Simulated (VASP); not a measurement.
Write the native input for VASP 6.6.1 that does the following.

* Task: work function
* Functional: PBE
* Potentials or basis: VASP PAW PBE potentials, release 64 (C, O)
* Cutoff: 450 eV
* k mesh: 8 × 8 × 1
* Occupations: fermi-dirac, width 0.05 eV
* Spin: no spin polarisation
* Further INCAR settings: ALGO = Normal; EDIFF = 1e-06

The structure of C5O lies in POSCAR:

```
C5O
1.0
    2.5222498900      0.0000000000      0.0000000000
    0.0000000000      2.5222498900      0.0000000000
    0.0000000000      0.0000000000     21.5257500000
C O
10 2
Direct
    0.0000000000      0.0000000000      0.6861856000
    0.5000000000      0.0000000000      0.6454718000
    0.5000000000      0.5000000000      0.6038125000
    0.0000000000      0.5000000000      0.5622819000
    0.0000000000      0.0000000000      0.5207609000
    0.5000000000      0.0000000000      0.4792391000
    0.5000000000      0.5000000000      0.4377181000
    0.0000000000      0.5000000000      0.3961875000
    0.0000000000      0.0000000000      0.3545282000
    0.5000000000      0.0000000000      0.3138144000
    0.0000000000      0.5000000000      0.7242007000
    0.5000000000      0.5000000000      0.2757993000
```

These files were run (other wordings do the same):

INCAR

```
ALGO = Normal ; EDIFF = 1E-6
ENCUT = 450 ; GGA = PE
ISIF = 2 ; ISMEAR = -1
LASPH = True ; LCHARG = True
LELF = True ; LREAL = False
LVACPOTAV = True ; LVHAR = True
LWAVE = False ; NELM = 100
PREC = Accurate ; SIGMA = 0.05
```

KPOINTS

```
k-points
0
Gamma
  8 8 1
```

Potentials or basis: VASP PAW PBE potentials, release 64 (C, O).

The run is started by

```sh
$ cat potpaw_PBE.64/C/POTCAR potpaw_PBE.64/O/POTCAR > POTCAR
$ mpirun -np 1 vasp_std > vasp.out
```

It gave:

```
Largest force          : 0.004 eV/Å
Band gap on the k mesh : 1.69 eV, direct
```

It took 91 s on 1 thread of Intel(R) Xeon(R) Platinum 8488C (Sapphire Rapids), on a shared host, peak memory 0.22 GiB.
